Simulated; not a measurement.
# NaYbTe2 (NaFeO2-type structure)

Computed with an electronic-structure code (plane waves, PAW, 420 eV cutoff): PBE+U (U_eff = 6 eV on Yb 4f), scalar-relativistic, collinear spin, 8×8×8 k-mesh, Gaussian smearing of 0.05 eV. The datasets are the program's generated set soft_2.

```
Na Yb Te
1.0
     2.22727    1.28592    7.58320
    -2.22727    1.28592    7.58320
     0.00000   -2.57183    7.58320
Na Yb Te
1 1 2
Direct
  0.50000 0.50000 0.50000
  0.00000 0.00000 0.00000
  0.25453 0.25453 0.25453
  0.74547 0.74547 0.74547
```

The start was a prototype's sites filled with these elements, not a measured cell.

Magnetic state: non-magnetic, site spin moments none.

The cell is relaxed to zero pressure at this level.

Path: Γ–T–H2 | H0–L–Γ–S0 | S2–F–Γ, with Γ = (0.000, 0.000, 0.000), T = (0.500, 0.500, 0.500), H2 = (0.814, 0.186, 0.500), H0 = (0.500, -0.186, 0.186), L = (0.500, 0.000, 0.000), S0 = (0.343, -0.343, 0.000), S2 = (0.657, 0.000, 0.343), F = (0.500, 0.000, 0.500) in reciprocal vectors of the calculation's cell.

Bands as a text map, energy in eV from the Fermi level (dashes), each leg drawn with the same width, + spin up, o spin down, # both:
```
  5.57 |      # ######## #####   ####    ## #  ##   ##   # #   
  5.14 |    ##   # ## ###   #########     ## ##### #      ###  
  4.71 |#### ######      #####  ### ###### ### ######       ###
  4.29 |###########   ######       # ##########    ############
  3.86 |   ###### ######    #       ##   #     ###   #  #  ##  
  3.43 |###                  ##  ###  ###         ##  ##  #  ##
  3.00 |                       ##                   ### ##     
  2.57 |                                               #       
  2.14 |                                                       
  1.71 |                                                       
  1.29 |                                                       
  0.86 |##                            ##                      #
  0.43 |##########                  #######                ####
  0.00 |--##-----###----------######-#---###-------------####--
 -0.43 |##################  ##   ##############################
 -0.86 |#######################################################
 -1.29 |#######################################################
 -1.71 |      ####    #####      ###       ########        #   
 -2.14 |     ######################        ###### #########    
 -2.57 |   ##       ##     ####### ##    ##      ###     # ##  
 -3.00 |###                          ####           #####    ##
 -3.43 |                                                       
 -3.86 |                                                       
 -4.29 |                                                       
 -4.71 |                                                       
 -5.14 |                                                       
 -5.57 |                                                       
 -6.00 |                                                       
        Γ      T      HH       L       Γ       SS      F      Γ
```

(1) By these bands, is it a metal or an insulator, and if it has a gap, where are the band edges on this path?

Answer:

(1) A metal: bands cross the Fermi level.

With 65 valence electrons in the calculation's cell and no magnetic order, the bands, two electrons each, can't all be full or empty: band theory demands a metal. (Only strong correlation, outside this picture, could make a Mott insulator of it.)

No spin–orbit coupling, a notable omission for heavy elements. The starting moments died out; a magnetic state reached from other starts isn't excluded.

The run behind this (4 atoms in its input, 2 SCF iterations) took 2 min of wall time on 2 threads of Arm Neoverse V1, with a peak memory of 1.9 GiB. Command: `dft run input.yaml --threads 2 --pin off --max-ram 2662MiB --backend cpu --events-out ev --progress --plain --runs-dir out`. The host was shared with other jobs. The program was a development build.
